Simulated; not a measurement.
# Notes on TiSb2

```yaml
crystal:
  lattice:
    - [2.09682, 3.63179, 0.00000]
    - [-2.09682, 3.63179, 0.00000]
    - [0.00000, 0.00000, 4.47962]
  atoms:
    - { symbol: Ti, position: [0.00000, 0.00000, 0.00000] }
    - { symbol: Sb, position: [0.33330, 0.33340, 0.50000] }
    - { symbol: Sb, position: [0.66660, 0.66670, 0.50000] }
```

Method: PBE, no spin polarisation; PAW, plane waves to 420 eV, 9×9×8 Γ-centred mesh, fermi-dirac occupations (width 0.0589 eV), atoms fixed.

Task: Describe some of the short contacts.

Result: Sb–Sb at 2.42 Å: least valence density 0.64 e/Å³ and ELF 0.48 there. Ti–Sb at 3.30 Å: least valence density 0.14 e/Å³ and ELF 0.23 there. Both are smooth PAW fields, read partly inside the augmentation spheres.

Task: Is there a gap?

Result: It is a metal, with about 5.3 states/eV a cell as the mean within 0.25 eV of the Fermi level, mostly Ti d (79 %).

Task: Give the Bader charges.

Result: Bader charges in e: Ti +0.96, Sb -0.48. In the mean Ti gives up most and Sb takes most.

Task: What is the formation energy?

Result: 2.02 eV an atom against the elements' usual phases (free molecules for gases, crystals otherwise, with no correction for O₂ or N₂), so at this geometry it isn't bound against them. Relaxing would lower it.

Task: What does the stress say?

Result: The pressure is 32.7 GPa (compression positive), so with the atoms held at these fractions the cell would first expand. The principal stresses -9.7, 53.9, 53.9 GPa differ, so its shape would change too.

Origin: a known structure type with other elements, at an estimated volume, so it need not be a known compound. Caveats: many states at the Fermi level without spin polarisation, so a magnetic state may lie lower; atoms or cell far from equilibrium.

The run behind this (3 atoms in its input) took 25 s (wall time) on one thread (processor not recorded). The program was a development build.
